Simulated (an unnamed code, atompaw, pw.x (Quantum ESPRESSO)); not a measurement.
From atom to crystal: PAW (atompaw) potential for Pm

atompaw 4.2.0.5 input, output lines left out:

```
Pm 61
GGA-PBE scalarrelativistic loggrid 2001 logderivrange -5 5 251
6 6 5 4 0 0
6 1 0
5 2 0
4 3 5
0 0 0
c
c
c
c
v
v
c
c
c
v
v
c
c
v
v
3
3.00 2.85 2.50 2.00
n
n
y
0.85
n
y
1.4
n
custom polynom vanderbiltortho sinc
4 0 troulliermartins
2.25
2.60
2.15
2.55
3.00
3.00
1.55
1.55
```

Atomic tests: cutoffs needed: 80 Ry and 120 Ry (the cutoffs (Ry, on a coarse ladder) from which the occupation-weighted sum of valence levels, in a spherical-Bessel basis at the reference potential, stays within 10 and 1 mRy of its value at 400 Ry); ghost test: no extra level below or beside the all-electron valence levels (s, p, d, f tested) (spherical-Bessel basis up to 400 Ry, 20 bohr box); lowest eigenvalue of the overlap operator: 0.64 (s channel).

Crystal test: sc Pm in pw.x 7.5, no spin, 13³ k-points, Fermi–Dirac smearing 0.01 Ry, cutoffs 145/900 Ry. The reference is all-electron LAPW (unnamed code) with the same functional, mesh and smearing; V0 and B0 come from Birch–Murnaghan fits to the pressures at five volumes. Errors are pseudo minus all-electron; Δ is the rms difference of the E(V) curves that follow from these fits, minima aligned, over ±6 % about the mean V0. Mesh and smearing are coarse, so the numbers serve the comparison and aren't converged zero-temperature values; the lattice is a test structure that the element need not adopt. Spin polarisation and strong correlation are left out, which matters for this element.

All-electron: a0 = 2.607 Å (V0 = 17.73 Å³/atom), B0 = 92.3 GPa.

**Question.** How far does the potential miss the all-electron equation of state?

**Answer.** mean pressure error (GPa): +0.65; a0 (Å): 2.613; a0 error (%): +0.23; B0 error (%): -4.3; Δ (meV/atom): 2.5. The largest radius (3.00 bohr) exceeds half the bond length (2.47 bohr), so the spheres overlap, which is one possible source of error among others.

```tsv
V (Å³/atom)	P all-electron (GPa)	P pseudo (GPa)
16.989	4.54	5.25
17.436	1.63	2.28
17.883	-0.78	-0.18
18.330	-2.76	-2.12
18.777	-4.34	-3.68
```

**Question.** At the middle volume, how do free energy and pressure move when the wave cutoff is lowered (ecutrho held at 900 Ry)?

**Answer.**

```
cutoff (Ry)  shift of F (meV/atom)  shift of P (GPa)
         65                 +194.0             -4.43
         87                  +20.6             -0.79
        116                   +8.4             -0.49
```

Input at the middle volume:

```
&control
  calculation='scf', prefix='x', pseudo_dir='./', outdir='./tmp', tstress=.true., disk_io='low'
/
&system
  ibrav=0, nat=1, ntyp=1, ecutwfc=145, ecutrho=900, nbnd=15,
  occupations='smearing', smearing='fd', degauss=0.01
/
&electrons
  conv_thr=1e-09, mixing_beta=0.4, electron_maxstep=70
/
ATOMIC_SPECIES
Pm 1.0 Pm.UPF
CELL_PARAMETERS angstrom
  2.61505077 0.00000000 0.00000000
  0.00000000 2.61505077 0.00000000
  0.00000000 0.00000000 2.61505077
ATOMIC_POSITIONS crystal
Pm 0.0000 0.0000 0.0000
K_POINTS automatic
13 13 13 0 0 0
```

```bash
pw.x < Pm.scf.in > Pm.scf.out
```

Lines of the output:

```
Message from routine setup:
     using ibrav=0 with symmetry is DISCOURAGED, use correct ibrav instead
     lattice parameter (alat)  =       4.9417  a.u.
     unit-cell volume          =     120.6805 (a.u.)^3
     number of electrons       =        15.00
     number of Kohn-Sham states=           15
     kinetic-energy cutoff     =     145.0000  Ry
     charge density cutoff     =     900.0000  Ry
     scf convergence threshold =      1.0E-09
     Exchange-correlation= SLA PW PBX PBC
     number of k points=    84  Fermi-Dirac smearing, width (Ry)=  0.0100
     iteration #  1     ecut=   145.00 Ry     beta= 0.40
     total energy              =    -567.67819789 Ry
     estimated scf accuracy    <       1.07403847 Ry
     iteration #  2     ecut=   145.00 Ry     beta= 0.40
     total energy              =    -568.64075790 Ry
     estimated scf accuracy    <       2.34051678 Ry
     iteration #  3     ecut=   145.00 Ry     beta= 0.40
     total energy              =    -569.20399789 Ry
     estimated scf accuracy    <       0.03710098 Ry
     iteration #  4     ecut=   145.00 Ry     beta= 0.40
     total energy              =    -569.21801910 Ry
     estimated scf accuracy    <       0.00259533 Ry
     iteration #  5     ecut=   145.00 Ry     beta= 0.40
     total energy              =    -569.21803347 Ry
     estimated scf accuracy    <       0.01701695 Ry
     iteration #  6     ecut=   145.00 Ry     beta= 0.40
     total energy              =    -569.22122880 Ry
     estimated scf accuracy    <       0.00079708 Ry
     iteration #  7     ecut=   145.00 Ry     beta= 0.40
     total energy              =    -569.22086507 Ry
     estimated scf accuracy    <       0.00048486 Ry
     iteration #  8     ecut=   145.00 Ry     beta= 0.40
     total energy              =    -569.22109389 Ry
     estimated scf accuracy    <       0.00005327 Ry
     iteration #  9     ecut=   145.00 Ry     beta= 0.40
     total energy              =    -569.22109497 Ry
     estimated scf accuracy    <       0.00000969 Ry
     iteration # 10     ecut=   145.00 Ry     beta= 0.40
     total energy              =    -569.22109671 Ry
     estimated scf accuracy    <       0.00000030 Ry
     iteration # 11     ecut=   145.00 Ry     beta= 0.40
     total energy              =    -569.22109679 Ry
     estimated scf accuracy    <          1.3E-09 Ry
     iteration # 12     ecut=   145.00 Ry     beta= 0.40
     total energy              =    -569.22109679 Ry
     estimated scf accuracy    <       0.00000001 Ry
     iteration # 13     ecut=   145.00 Ry     beta= 0.40
     total energy              =    -569.22109679 Ry
     estimated scf accuracy    <          2.2E-09 Ry
     iteration # 14     ecut=   145.00 Ry     beta= 0.40
     the Fermi energy is    24.1047 ev
!    total energy              =    -569.22109679 Ry
     estimated scf accuracy    <          7.1E-10 Ry
     smearing contrib. (-TS)   =      -0.02818488 Ry
     convergence has been achieved in  14 iterations
          total   stress  (Ry/bohr**3)                   (kbar)     P=       -1.77
```

The run at the middle volume (84 k-points, 14 iterations) took about 76 s on one core of a shared host (Intel(R) Xeon(R) 6975P-C, 192 threads, 378 GiB, load 70).
